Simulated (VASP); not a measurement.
# SnO in VASP: relaxation of the atoms with PBE

Aim: the relaxation of the atoms of SnO with PBE.

Everything below comes from runs of VASP 6.6.1. Logs are shortened: lines on timing, memory, paths and dates and some standing lists are left out, and cuts for length are marked.

## 1. Starting point

The cell holds a slab with vacuum, 8 atoms: a = 3.800 Å, b = 3.800 Å, c = 21.124 Å, α = 90.00°, β = 90.00°, γ = 90.00°.

The cell was built by a generator and needn't be a form met in nature.

## 2. Relaxation of the atoms, PBE

INCAR reads:

```
SYSTEM = SnO
ALGO = Normal ; DIPOL = 0.5 0.5 0.500
EDIFF = 1E-6 ; EDIFFG = -0.01
ENCUT = 520 ; GGA = PE
IBRION = 2 ; IDIPOL = 3
ISIF = 2 ; ISMEAR = 0
KPAR = 2 ; LASPH = .True.
LCHARG = .False. ; LDIPOL = .True.
LREAL = .False. ; LWAVE = .False.
NELM = 120 ; NSW = 90
PREC = Accurate ; SIGMA = 0.03
```

KPOINTS reads:

```
k-points
0
Gamma
  7 7 1
  0 0 0
```

POSCAR reads:

```
SnO
1.0
    3.8000000000      0.0000000000      0.0000000000
    0.0000000000      3.8000000000      0.0000000000
    0.0000000000      0.0000000000     21.1244000000
Sn O
4 4
Direct
    0.2500000000      0.2500000000      0.3313703600
    0.7500000000      0.7500000000      0.4395107100
    0.2500000000      0.2500000000      0.5604892900
    0.7500000000      0.7500000000      0.6686296400
    0.2500000000      0.7500000000      0.3854405300
    0.7500000000      0.2500000000      0.3854405300
    0.2500000000      0.7500000000      0.6145594700
    0.7500000000      0.2500000000      0.6145594700
```

Potentials or basis: VASP PAW PBE potentials, release 64 (Sn_d, O).

Started as:

```bash
$ cat potpaw_PBE.64/Sn_d/POTCAR potpaw_PBE.64/O/POTCAR > POTCAR
$ mpirun -np 2 vasp_std > vasp.out
```

OUTCAR:

```text
SYSTEM = SnO
   EDIFF = 1E-6
   EDIFFG = -0.01
   ENCUT = 520
   GGA = PE
   IBRION = 2
   ISIF = 2
   ISMEAR = 0
   LASPH = .True.
   LREAL = .False.
   NELM = 120
   NSW = 90
   PREC = Accurate

 ion  position               nearest neighbor table
   1  0.250  0.250  0.331-   5 2.22   6 2.22   5 2.22   6 2.22   2 3.53   2 3.53   2 3.53   2 3.53

   2  0.750  0.750  0.440-   5 2.22   6 2.22   6 2.22   5 2.22   1 3.53   1 3.53   1 3.53   1 3.53
                             3 3.71   3 3.71   3 3.71   3 3.71
   3  0.250  0.250  0.560-   7 2.22   8 2.22   7 2.22   8 2.22   4 3.53   4 3.53   4 3.53   4 3.53
                             2 3.71   2 3.71   2 3.71   2 3.71
   4  0.750  0.750  0.669-   7 2.22   8 2.22   8 2.22   7 2.22   3 3.53   3 3.53   3 3.53   3 3.53

   5  0.250  0.750  0.385-   1 2.22   1 2.22   2 2.22   2 2.22
   6  0.750  0.250  0.385-   1 2.22   1 2.22   2 2.22   2 2.22
   7  0.250  0.750  0.615-   4 2.22   4 2.22   3 2.22   3 2.22
   8  0.750  0.250  0.615-   4 2.22   4 2.22   3 2.22   3 2.22

  LATTYP: Found a simple tetragonal cell.
 ALAT       =     3.8000000000
 C/A-ratio  =     5.5590526316

  Lattice vectors:

 A1 = (   3.8000000000,   0.0000000000,   0.0000000000)
 A2 = (   0.0000000000,   3.8000000000,   0.0000000000)
 A3 = (   0.0000000000,   0.0000000000,  21.1244000000)

Analysis of symmetry for initial positions (statically):
=====================================================================
 Subroutine PRICEL returns:
 Original cell was already a primitive cell.

 Routine SETGRP: Setting up the symmetry group for a
 simple tetragonal supercell.

 Subroutine GETGRP returns: Found 16 space group operations
 (whereof  4 operations were pure point group operations)
 out of a pool of 16 trial point group operations.

The static configuration has the point symmetry C_2h.
 The point group associated with its full space group is D_4h.

Analysis of symmetry for dynamics (positions and initial velocities):
=====================================================================
 Subroutine PRICEL returns:
 Original cell was already a primitive cell.

 Routine SETGRP: Setting up the symmetry group for a
 simple tetragonal supercell.

 Subroutine GETGRP returns: Found 16 space group operations
 (whereof  4 operations were pure point group operations)
 out of a pool of 16 trial point group operations.

The dynamic configuration has the point symmetry C_2h.
[... 152 lines left out ...]
  Direction    XX          YY          ZZ          XY          YZ          ZX
  --------------------------------------------------------------------------------------
  -------------------------------------------------------------------------------------
  Total        4.6274167      4.6274167      4.2288538      0.0000000     -0.0000000     -0.0000000
  in kB       24.3051113     24.3051113     22.2116938      0.0000000     -0.0000000     -0.0000000
  external PRESSURE =      23.6073055 kB  Pullay stress =       0.0000000 kB
[... 107 lines left out ...]
  FREE ENERGIE OF THE ION-ELECTRON SYSTEM (eV)
  ---------------------------------------------------
  free  energy   TOTEN  =       -45.2518937638 eV

  energy  without entropy=      -45.2518937638  energy(sigma->0) =      -45.25189376

[... ionic steps 4 to 18 ...]

--------------------------------------- Ionic step       19  -------------------------------------------

 number of electron      79.9999993 magnetization

------------------------ aborting loop because EDIFF is reached ----------------------------------------
[... 39 lines left out ...]
 number of electron      79.9999992 magnetization

------------------------ aborting loop because EDIFF is reached ----------------------------------------

 vacuum level on the upper side and lower side of the slab       (xc-potential included)        -0.181        -0.181

  FORCE on cell =-STRESS in cart. coord.  units (eV):
  Direction    XX          YY          ZZ          XY          YZ          ZX
  --------------------------------------------------------------------------------------
  -------------------------------------------------------------------------------------
  Total        2.1636144      2.1636144     -0.1335730     -0.0000000      0.0000000      0.0000000
  in kB       11.3642003     11.3642003     -0.7015808     -0.0000000      0.0000000      0.0000000
  external PRESSURE =       7.3422732 kB  Pullay stress =       0.0000000 kB
[... 23 lines left out ...]
  FREE ENERGIE OF THE ION-ELECTRON SYSTEM (eV)
  ---------------------------------------------------
  free  energy   TOTEN  =       -45.2745801678 eV

  energy  without entropy=      -45.2745801678  energy(sigma->0) =      -45.27458017

 dipolmoment           0.000000      0.000000     -0.000000 electrons x Angstroem

--------------------------------------- Ionic step       21  -------------------------------------------

 number of electron      79.9999993 magnetization

 dipolmoment           0.000000      0.000000      0.000000 electrons x Angstroem

 Free energy of the ion-electron system (eV)
  ---------------------------------------------------
  ext. energy  EPLUGINS =         0.00000000
  ---------------------------------------------------
  free energy    TOTEN  =       -45.27461017 eV

  energy without entropy =      -45.27461017  energy(sigma->0) =      -45.27461017

 E-fermi :   0.7259     XC(G=0):  -5.4211

 val. band max:        0.5675942396   @ k =   0.1429   0.0000   0.0000
 cond. band min:       2.0942330464   @ k =   0.4286   0.4286   0.0000
 fundamental gap:      1.5266388068
 Fermi energy:         0.7259340761

 k-point     1 :       0.0000    0.0000    0.0000
  band No.  band energies     occupation
      1     -20.7925      2.00000
      2     -20.7874      2.00000
      3     -20.4344      2.00000
      4     -20.4296      2.00000
      5     -20.3970      2.00000
      6     -20.3970      2.00000
[... 499 lines left out ...]
     47       5.5213      0.00000
     48       5.9874      0.00000

------------------------ aborting loop because EDIFF is reached ----------------------------------------

 vacuum level on the upper side and lower side of the slab       (xc-potential included)         0.001         0.001

  FORCE on cell =-STRESS in cart. coord.  units (eV):
  Direction    XX          YY          ZZ          XY          YZ          ZX
  --------------------------------------------------------------------------------------
  -------------------------------------------------------------------------------------
  Total        2.1824439      2.1824439     -0.1016286      0.0000000     -0.0000000      0.0000000
  in kB       11.4631006     11.4631006     -0.5337956      0.0000000     -0.0000000      0.0000000
  external PRESSURE =       7.4641352 kB  Pullay stress =       0.0000000 kB
[... 23 lines left out ...]
  FREE ENERGIE OF THE ION-ELECTRON SYSTEM (eV)
  ---------------------------------------------------
  free  energy   TOTEN  =       -45.2746101678 eV

  energy  without entropy=      -45.2746101678  energy(sigma->0) =      -45.27461017

 reached required accuracy - stopping structural energy minimisation

 vacuum level on the upper side and lower side of the slab         5.203         5.203
```

OSZICAR:

```text
N       E                     dE             d eps       ncg     rms          rms(c)
DAV:   1     0.982074179162E+03    0.98207E+03   -0.38360E+04  1032   0.191E+03
DAV:   2     0.139395346791E+03   -0.84268E+03   -0.81848E+03  1072   0.549E+02
[... 227 lines left out ...]
       N       E                     dE             d eps       ncg     rms          rms(c)
DAV:   1    -0.452744817747E+02    0.99201E-04   -0.44458E-02  1008   0.100E+00    0.427E-02
DAV:   2    -0.452746083777E+02   -0.12660E-03   -0.13499E-03  1296   0.222E-01    0.122E-02
DAV:   3    -0.452746088137E+02   -0.43596E-06   -0.26391E-05  1536   0.656E-02    0.104E-02
DAV:   4    -0.452746097191E+02   -0.90541E-06   -0.10942E-05  1352   0.336E-02    0.579E-03
DAV:   5    -0.452746101678E+02   -0.44871E-06   -0.26411E-06   824   0.177E-02
  21 F= -.45274610E+02 E0= -.45274610E+02  d E =-.300001E-04
```

CONTCAR:

```text
SnO
   1.00000000000000
     3.7999999999999998    0.0000000000000000    0.0000000000000000
     0.0000000000000000    3.7999999999999998    0.0000000000000000
     0.0000000000000000    0.0000000000000000   21.1244000000000014
  Sn              O
     4     4
Direct
     0.2500000000000000    0.2500000000000000    0.3221779438935400
     0.7500000000000000    0.7500000000000000    0.4349248871055794
     0.2500000000000000    0.2500000000000000    0.5650751128944205
     0.7500000000000000    0.7500000000000000    0.6778220561064597
     0.2500000000000000    0.7500000000000000    0.3786344558124480
     0.7500000000000000    0.2500000000000000    0.3786344558124480
     0.2500000000000000    0.7500000000000000    0.6213655441875519
     0.7500000000000000    0.2500000000000000    0.6213655441875519

  0.00000000E+00  0.00000000E+00  0.00000000E+00
  0.00000000E+00  0.00000000E+00  0.00000000E+00
  0.00000000E+00  0.00000000E+00  0.00000000E+00
  0.00000000E+00  0.00000000E+00  0.00000000E+00
  0.00000000E+00  0.00000000E+00  0.00000000E+00
  0.00000000E+00  0.00000000E+00  0.00000000E+00
  0.00000000E+00  0.00000000E+00  0.00000000E+00
  0.00000000E+00  0.00000000E+00  0.00000000E+00
```

Run time: 8.7 min. Hardware: 2 MPI ranks of Intel Xeon 6975P-C (Granite Rapids), shared host; peak memory 0.41 GiB.

What came out:

```
Free energy                  : -45.2746 eV
Energy gained by relaxing    : 12.1 meV/atom
Ionic steps                  : 21
Largest force after relaxing : 0.003 eV/Å
Band gap on the k mesh       : 1.53 eV, indirect (least direct gap 2.44 eV)
```

Forces on the atoms (eV/Å):
```
Sn   0.000  0.000 -0.003
Sn   0.000  0.000  0.003
Sn   0.000  0.000 -0.003
Sn   0.000  0.000  0.003
O    0.000  0.000 -0.002
O    0.000  0.000 -0.002
O    0.000  0.000  0.002
O    0.000  0.000  0.002
```

The path:
```
step  energy change (eV)  largest force (eV/Å)  pressure (GPa)
   1              0.0000                0.9153            2.36
   2             -0.0735                0.0867            1.09
   3             -0.0739                0.0604            1.01
   4             -0.0738                0.0592            1.05
   5             -0.0746                0.0618            1.02
   6             -0.0760                0.1168            1.00
   7             -0.0749                0.2424            0.95
   8             -0.0762                0.1488            0.99
   9             -0.0765                0.1448            0.98
  10             -0.0773                0.1401            0.97
  11             -0.0787                0.1359            0.96
  12             -0.0814                0.1281            0.92
  13             -0.0859                0.1126            0.85
  14             -0.0918                0.0853            0.73
  15             -0.0922                0.2626            0.49
  16             -0.0937                0.1706            0.59
  17             -0.0961                0.0647            0.68
  18             -0.0966                0.0188            0.73
  19             -0.0966                0.0159            0.74
  20             -0.0966                0.0194            0.73
  21             -0.0966                0.0033            0.75
```

Final structure:
```
Sn O
1.0
     3.80000    0.00000    0.00000
     0.00000    3.80000    0.00000
     0.00000    0.00000   21.12440
Sn O
4 4
Direct
  0.25000 0.25000 0.32218
  0.75000 0.75000 0.43492
  0.25000 0.25000 0.56508
  0.75000 0.75000 0.67782
  0.25000 0.75000 0.37863
  0.75000 0.25000 0.37863
  0.25000 0.75000 0.62137
  0.75000 0.25000 0.62137
```

Caveat: spin-orbit coupling is left out, which moves the levels of the heavy elements. A hybrid or GW would open this gap; PBE tends to underestimate it.
